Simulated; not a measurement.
**A Y vacancy and a N vacancy, 5.43 Å apart on the ideal sites in rocksalt YN, 62 atoms, charge 0**

The calculation used DFT, PBEsol, PAW, plane waves.

Command:

```sh
dft run in.yaml --threads 7 --pin off --max-ram 13300MiB --runs-dir r --events-out ev --progress --plain
```

The input less its lattice and atoms:

```yaml
crystal:
  symmetry: { detect: false }
kpoints:
  mp_grid: { grid: [1, 1, 1], shift: [0.25, 0.25, 0.25] }
hamiltonian:
  xc: pbesol
scf:
  occupations: { method: fermi_dirac, width: 0.01 }
relax:
  f_tol: 0.03
  max_steps: 80
  escape_saddle: false
  adjacent_minimum: "off"
output:
  forces: true
  eigenvalues: true
  populations: true
```

Start:

```
N Y
1.0
     9.71290    0.00000    0.00000
     0.00000    9.71290    0.00000
     0.00000    0.00000    9.71290
N Y
31 31
Direct
  0.25129 0.99941 0.00005
  0.24806 0.49684 0.99811
  0.24912 0.49994 0.49810
  0.74705 0.00250 0.99948
  0.75244 0.00313 0.49686
  0.74916 0.50362 0.99890
  0.75308 0.50097 0.49924
  0.00123 0.25300 0.99768
  0.99856 0.24933 0.49720
  0.00168 0.75120 0.99964
  0.99914 0.74852 0.50071
  0.50147 0.25168 0.00291
  0.50094 0.24712 0.49842
  0.49973 0.75027 0.00060
  0.50131 0.74920 0.50111
  0.00112 0.00200 0.25373
  0.99838 0.00403 0.74758
  0.99874 0.50311 0.24822
  0.99969 0.50138 0.74876
  0.49977 0.00070 0.24735
  0.50051 0.99753 0.75504
  0.50218 0.50339 0.24696
  0.50030 0.50139 0.74822
  0.25381 0.25109 0.25131
  0.24976 0.25030 0.75060
  0.24767 0.75210 0.25196
  0.25288 0.75017 0.75045
  0.75010 0.25111 0.24306
  0.74791 0.25211 0.75071
  0.75233 0.75223 0.24839
  0.75033 0.74754 0.74723
  0.99414 0.00503 0.99877
  0.99783 0.00018 0.49980
  0.00177 0.50214 0.99837
  0.00176 0.50175 0.49768
  0.50205 0.00376 0.99821
  0.50074 0.00028 0.50401
  0.50163 0.49988 0.99735
  0.25051 0.24990 0.00017
  0.25181 0.24914 0.49902
  0.24728 0.74970 0.99826
  0.24863 0.75364 0.50144
  0.75079 0.25065 0.00322
  0.75109 0.25352 0.49738
  0.74870 0.74953 0.99986
  0.75107 0.74855 0.49808
  0.24812 0.99962 0.25163
  0.24870 0.00043 0.75303
  0.24916 0.49836 0.24924
  0.24704 0.49825 0.75432
  0.74987 0.99928 0.24566
  0.75222 0.99964 0.75305
  0.75237 0.50210 0.25661
  0.75266 0.50163 0.74797
  0.99685 0.25101 0.25438
  0.99959 0.25090 0.75211
  0.99670 0.74727 0.24839
  0.00497 0.74947 0.75003
  0.50052 0.24925 0.25212
  0.49902 0.24822 0.74754
  0.50261 0.75162 0.24675
  0.49673 0.75115 0.75170
```

Steps:

```
 step  energy less the first (eV)  largest force component (eV/Å)
start                       0.000                           3.095
    1                      -3.002                           0.913
    2                      -3.470                           0.371
    3                      -3.547                           0.207
    4                      -3.553                           0.377
    5                      -3.563                           0.108
    6                      -3.564                           0.024
```

A structure on the way, about -3.47 eV from the start:

```xyz
62
Lattice="9.7129 0.0000 0.0000 0.0000 9.7129 0.0000 0.0000 0.0000 9.7129" Properties=species:S:1:pos:R:3 pbc="T T T"
N     2.4167    0.0109    0.0030
N     2.4071    4.8653    9.7103
N     2.2626    4.8557    4.8434
N     7.3001    0.0020    9.7112
N     7.3140    0.0580    4.8576
N     7.3169    4.8622    0.0053
N     7.4601    4.8670    4.8574
N     0.0034    2.4130    0.0061
N     0.1014    2.3772    4.8599
N     0.0019    7.3101    9.7120
N     0.1437    7.3633    4.8531
N     4.8504    2.4014    9.7084
N     4.8092    2.2204    4.8544
N     4.8491    7.3226    0.0002
N     4.8001    7.5112    4.8589
N     0.0307    0.0063    2.4459
N     0.0328    0.0053    7.2684
N     0.0264    4.8652    2.4113
N     0.0344    4.8628    7.2964
N     4.8415    9.7122    2.4097
N     4.8365    0.0131    7.2958
N     4.8554    4.8541    2.2541
N     4.8659    4.8631    7.4520
N     2.4434    2.4127    2.4561
N     2.4411    2.4135    7.2663
N     2.4462    7.3163    2.4444
N     2.4446    7.3119    7.2647
N     7.2843    2.4313    2.4541
N     7.2834    2.4361    7.2597
N     7.2843    7.2989    2.4654
N     7.2806    7.2961    7.2429
Y     9.6758    0.0066    9.7062
Y     9.5161    9.7106    4.8543
Y     9.6871    4.8664    9.7098
Y     9.6907    4.8555    4.8542
Y     4.8961    0.0089    9.7115
Y     5.0440    0.0102    4.8463
Y     4.8735    4.8667    9.7110
Y     2.4342    2.4783    9.7089
Y     2.5180    2.6735    4.8529
Y     2.4238    7.2473    9.7101
Y     2.5125    7.0416    4.8542
Y     7.2800    2.4654    9.7085
Y     7.1688    2.5459    4.8526
Y     7.2804    7.2630    9.7047
Y     7.1157    7.1340    4.8512
Y     2.4418    0.0048    2.2790
Y     2.4425    0.0053    7.4227
Y     2.4496    4.8639    2.4010
Y     2.4521    4.8612    7.3105
Y     7.2761    0.0088    2.3863
Y     7.2666    0.0084    7.3158
Y     7.2382    4.8599    2.4442
Y     7.2311    4.8590    7.2576
Y     9.7109    2.4423    2.4496
Y     9.7109    2.4433    7.2550
Y     9.7015    7.2806    2.4577
Y     9.7059    7.2806    7.2469
Y     4.8488    2.4821    2.4544
Y     4.8486    2.4741    7.2589
Y     4.8425    7.2568    2.4407
Y     4.8403    7.2501    7.2586
```

End:

```xyz
62
Lattice="9.7129 0.0000 0.0000 0.0000 9.7129 0.0000 0.0000 0.0000 9.7129" Properties=species:S:1:pos:R:3 pbc="T T T"
N     2.4281    0.0088    9.7113
N     2.4056    4.8671    9.7080
N     2.2758    4.8642    4.8468
N     7.3005    0.0099    9.7107
N     7.3123    0.0278    4.8555
N     7.3068    4.8659    0.0000
N     7.4485    4.8732    4.8570
N     0.0036    2.4213    9.7111
N     0.0467    2.3881    4.8549
N     0.0067    7.3067    9.7112
N     0.0550    7.3456    4.8541
N     4.8526    2.4055    9.7101
N     4.7913    2.2374    4.8555
N     4.8550    7.3196    9.7120
N     4.8076    7.4903    4.8565
N     0.0318    0.0052    2.4452
N     0.0307    0.0057    7.2652
N     0.0026    4.8607    2.4105
N     0.0094    4.8615    7.2972
N     4.8402    9.7120    2.4152
N     4.8345    0.0060    7.2911
N     4.8336    4.8561    2.2668
N     4.8393    4.8626    7.4426
N     2.4356    2.4182    2.4456
N     2.4346    2.4172    7.2642
N     2.4381    7.3109    2.4478
N     2.4366    7.3070    7.2598
N     7.2717    2.4379    2.4439
N     7.2713    2.4371    7.2653
N     7.2727    7.2885    2.4419
N     7.2724    7.2882    7.2650
Y     9.6794    0.0062    9.7113
Y     9.5406    0.0028    4.8548
Y     9.6916    4.8632    9.7099
Y     9.6873    4.8587    4.8526
Y     4.8973    0.0068    9.7095
Y     5.0371    0.0024    4.8518
Y     4.8773    4.8636    9.7103
Y     2.4415    2.4834    9.7124
Y     2.5184    2.6733    4.8537
Y     2.4393    7.2432    9.7107
Y     2.5234    7.0501    4.8543
Y     7.2763    2.4633    9.7103
Y     7.2063    2.5375    4.8546
Y     7.2768    7.2608    9.7081
Y     7.1978    7.1718    4.8537
Y     2.4556    0.0078    2.2756
Y     2.4511    0.0062    7.4341
Y     2.4764    4.8649    2.4084
Y     2.4746    4.8622    7.3020
Y     7.2710    0.0077    2.3978
Y     7.2706    0.0064    7.3089
Y     7.2318    4.8623    2.4568
Y     7.2277    4.8613    7.2481
Y     0.0079    2.4479    2.4446
Y     0.0074    2.4482    7.2638
Y     0.0060    7.2779    2.4463
Y     0.0054    7.2765    7.2594
Y     4.8532    2.4893    2.4632
Y     4.8517    2.4835    7.2482
Y     4.8553    7.2449    2.4576
Y     4.8534    7.2407    7.2474
```

The run converged.

Time: 83 s of wall time on 7 threads of a Neoverse-V2 processor, on a host shared with other runs; peak host memory 2 GiB.

Q: How much energy did the relaxation gain, and which atom moved most?

A: 3.56 eV in 6 steps, from a start with small random displacements; atom 42 (Y) moved 0.29 Å, the median atom 0.05 Å (drift of the whole cell removed).

The run had no spin, and a state with a moment may lie lower. The one k point has no symmetry partners, which can distort the end along one axis.
